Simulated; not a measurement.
## MnAu, a cell with a point defect

```
Mn Au
1.0
     0.07269    3.28556    0.00735
     3.31625    0.07269   -0.02498
     1.72652    1.66969   -4.16260
Mn Au
1 1
Direct
  0.69040 0.71950 0.64479
  0.99179 0.04058 0.00812
```

Single point with r2SCAN, no spin polarisation. Cutoff 500 eV, PAW datasets, 6×6×4 (shifted by 0.5, 0.5, 0.5 steps) k mesh, fermi-dirac filling (width 0.0661 eV).

**Question.** Is there a gap?

**Answer.** It is a metal, with about 7.2 states/eV a cell as the mean within 0.25 eV of the Fermi level, mostly Mn d (91 %).

**Question.** What is the formation energy?

**Answer.** 1.92 eV an atom against the elements' usual phases (free molecules for gases, crystals otherwise, with no correction for O₂ or N₂), so at this geometry it isn't bound against them. Relaxing would lower it.

**Question.** What does the stress say?

**Answer.** The pressure is -20.7 GPa (compression positive), so with the atoms held at these fractions the cell would first shrink. The principal stresses -21.7, -20.6, -19.8 GPa differ, so its shape would change too.

**Question.** Which atom feels the largest force, and which way?

**Answer.** The largest is on Mn1 (and as large on other atoms): 0.48 eV/Å, components (0.03, -0.07, -0.47). It makes 170° with the line to a nearest neighbour, Au2 at 2.64 Å, pointing away from it.

**Question.** Which element gives electrons and which takes them?

**Answer.** Bader charges in e: Mn +0.69, Au -0.69. In the mean Mn gives up most and Au takes most.

**Question.** What do density and ELF say about some of the short contacts?

**Answer.** Mn–Au at 2.64 Å: least valence density 0.37 e/Å³ and ELF 0.31 there. These are pseudo-fields; inside the PAW spheres they differ from the all-electron ones.

Origin: a cell with a point defect, so it need not be a known compound. Caveats: no spin polarisation, so a magnetic state may lie lower; the k mesh is coarse if the cell is a metal; atoms or cell far from equilibrium.

Timing: the run behind this (2 atoms in its input) took 58 s of wall time on 2 threads (processor not recorded). The program was a development build.
